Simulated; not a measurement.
Level of theory: DFT PBE, scalar-relativistic, plane waves, PAW. All cells share a 420 eV cutoff and Γ-centred k meshes spaced at most about 0.3 Å⁻¹ (about 0.25 or finer for metals, 2π included). No spin polarisation.

Energies over the elements count from the elements' standard structures at the same level (O₂ as a molecule), with no fitted energy shifts. The references include grey tin.

These are static total energies at zero pressure. The comparison covers the computed candidates alone.

A search for Cd3SnO gave 6 distinct relaxed structures. Coordination counts Cd or Sn atoms around O (for each partner element, those within 1.25 times its shortest distance or 1.15 times the sum of covalent radii, where it is the nearest in units of that sum or under 1.3; a plus sign parts groups by distance over the sum of covalent radii). Cells relaxed within their symmetry can be saddle points.

Task: Which structure of Cd3SnO came out lowest?

Result: The one with space group P4mm (No. 99), reached from: random cell. It has a = 3.154 Å, c = 10.506 Å, 20.9 Å³/atom, no gap on the mesh. Cd on its first site is surrounded by 12 Cd at 3.15–3.24 Å and 1 O at 3.28 Å; around Cd on its second site lie 8 Cd at 3.15–3.20 Å and 4 Sn at 3.56 Å; around Sn lie 1 O at 2.16 Å, 4 Sn at 3.15 Å and 4 Cd at 3.56 Å; O is surrounded by 1 Sn at 2.16 Å, 4 Cd at 2.42 Å, 4 O at 3.15 Å and 1 Cd at 3.28 Å; 1 more site not described. Its energy over the elements is −0.31 eV/atom. It lies below the elements, which doesn't yet make it stable against other compounds or structures. An observed structure of this formula, if there is one, may be missing.

```cif
data_structure
_symmetry_space_group_name_H-M 'P4mm'
_symmetry_Int_Tables_number 99
_cell_length_a 3.1537
_cell_length_b 3.1537
_cell_length_c 10.5060
_cell_angle_alpha 90.000
_cell_angle_beta 90.000
_cell_angle_gamma 90.000
_cell_volume 104.49
loop_
_atom_site_label
_atom_site_type_symbol
_atom_site_symmetry_multiplicity
_atom_site_Wyckoff_symbol
_atom_site_fract_x
_atom_site_fract_y
_atom_site_fract_z
_atom_site_occupancy
Cd1 Cd 1 a 0.00000 0.00000 0.19507 1
Cd2 Cd 1 b 0.50000 0.50000 0.97712 1
Cd3 Cd 1 b 0.50000 0.50000 0.41896 1
Sn1 Sn 1 a 0.00000 0.00000 0.71291 1
O1 O 1 a 0.00000 0.00000 0.50760 1
```

Task: How much higher is the P3m1 structure with 20.8 Å³/atom and coordination O 6 (reached from: random cell)?

Result: 41 meV/atom. It has no gap on its mesh.

Task: How much higher is the I4/mcm structure with 21.3 Å³/atom and coordination O 4+2 (reached from: a cell proposed by chemical analogy)?

Result: 98 meV/atom. It has no gap on its mesh.

Some types were kept out of the candidates beforehand, so the set may lack a known form.
